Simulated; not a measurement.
**What a trial cell of SbPt relaxes into**

All numbers below come from an electronic-structure code, DFT PBE, scalar-relativistic, plane waves, PAW. Cutoff 420 eV, Γ-centred k mesh, Gaussian smearing, no spin polarisation in the final step.

This is the end of a relaxation of cell and atoms.

```xyz
6
Lattice="6.2795 0.0000 0.0000 -3.1397 5.4382 0.0000 0.0000 0.0000 4.1939" Properties=species:S:1:pos:R:3 pbc="T T T"
Sb    3.1397    0.0000    0.0000
Sb    1.5699    2.7191    0.0000
Sb   -1.5699    2.7191    0.0000
Pt    0.0000    0.0000    0.0000
Pt    0.0000    3.6255    2.0970
Pt    3.1397    1.8127    2.0970
```

Formation energies are uncorrected and refer to the elements' standard structures at the same level.

Q: What space group does it have?

A: P6/mmm (No. 191). Conventional cell: a = 6.279 Å, c = 4.194 Å. Around Sb lie 4 Pt at 2.77 Å, 4 Sb at 3.14 Å and 2 Pt at 3.14 Å; Pt on Wyckoff site a (1 atom of the primitive cell) is coordinated by 6 Sb at 3.14 Å; around Pt on Wyckoff site d (2 atoms of the primitive cell) lie 6 Sb at 2.77 Å.

Q: What is its formation energy per atom?

A: 0.27 eV/atom.

Q: Is it a metal?

A: Yes, bands cross the Fermi level on the 6×6×10 mesh.

The final run used a 6×6×10 mesh on its 6-atom cell and 0.10 eV smearing. For metals, differences of a few meV/atom aren't resolved. Spin–orbit coupling is left out. The cell came from a trial start, so SbPt may not exist in this structure.

Cost: 3 runs of about 4.3 core-minutes in all, on AMD EPYC 7R43 (Zen 3) (shared hosts).